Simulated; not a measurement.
Level of theory: DFT PBE, scalar-relativistic, plane waves, PAW. Several structures of Nb₂In₃Br₂ were relaxed, and the powder pattern of one of them was computed from 10° to 70° in 2θ (λ = 1.5406 Å; lines under 1 % are left out).

Cu Kα1 powder pattern (kinematic, no thermal factors).
2θ (°) (relative intensity): 12.63 (16), 18.37 (44), 24.47 (3), 25.42 (6), 27.62 (2), 34.87 (77), 35.57 (100), 36.50 (25), 37.23 (5), 38.54 (6), 39.69 (12), 43.65 (5), 46.18 (1), 50.15 (27), 51.37 (18), 51.93 (2), 52.22 (3), 52.95 (9), 53.85 (2), 57.04 (2), 58.47 (7), 62.29 (3), 62.98 (36), 63.60 (5), 64.33 (6), 64.98 (5), 65.78 (3)

Question: Which structure gives it?
A. Space group I4mm (No. 107), tetragonal, a = 5.141 Å, c = 14.004 Å. Nb on its first site has 5 In at 2.73–2.81 Å; In on a site of symmetry 2mm is surrounded by 2 Nb at 2.73 Å, 1 Br at 3.16 Å, 2 In at 3.19 Å and 2 Nb at 3.35 Å; Br is surrounded by 2 Nb at 2.77 Å, 3 In at 3.16–3.23 Å, 2 Nb at 3.41 Å, 4 Br at 3.64 Å and 1 In at 3.84 Å; 2 more sites not described.
B. Space group R-3m (No. 166), trigonal, a = 3.337 Å, c = 52.921 Å. Nb has 6 In at 2.99–3.05 Å and 6 Nb at 3.34 Å; around In on a site of symmetry 3m lie 3 Br at 2.82 Å, 3 Nb at 2.99 Å and 6 In at 3.34 Å; Br is surrounded by 3 In at 2.82 Å and 6 Br at 3.34 Å; 1 more site not described.
C. Space group P3m1 (No. 156), trigonal, a = 4.578 Å, c = 11.988 Å. Nb on its first site is surrounded by 3 Nb at 2.64 Å, 3 In at 2.98 Å and 3 In at 3.21 Å; In on its first site has 1 Br at 2.51 Å, 1 In at 3.20 Å and 6 Nb at 3.21–3.25 Å; Br on its first site is surrounded by 3 In at 2.98 Å; 4 more sites not described.

Answer: A. Its strongest line, at 2θ = 35.57°, has d = λ/(2 sin θ) = 2.522 Å and is the (1 1 4) reflection of the conventional I4mm cell with a = 5.141 Å, c = 14.004 Å. The others have their strongest lines at 33.2° (B); 39.3° (C).

The cells needn't be stable.
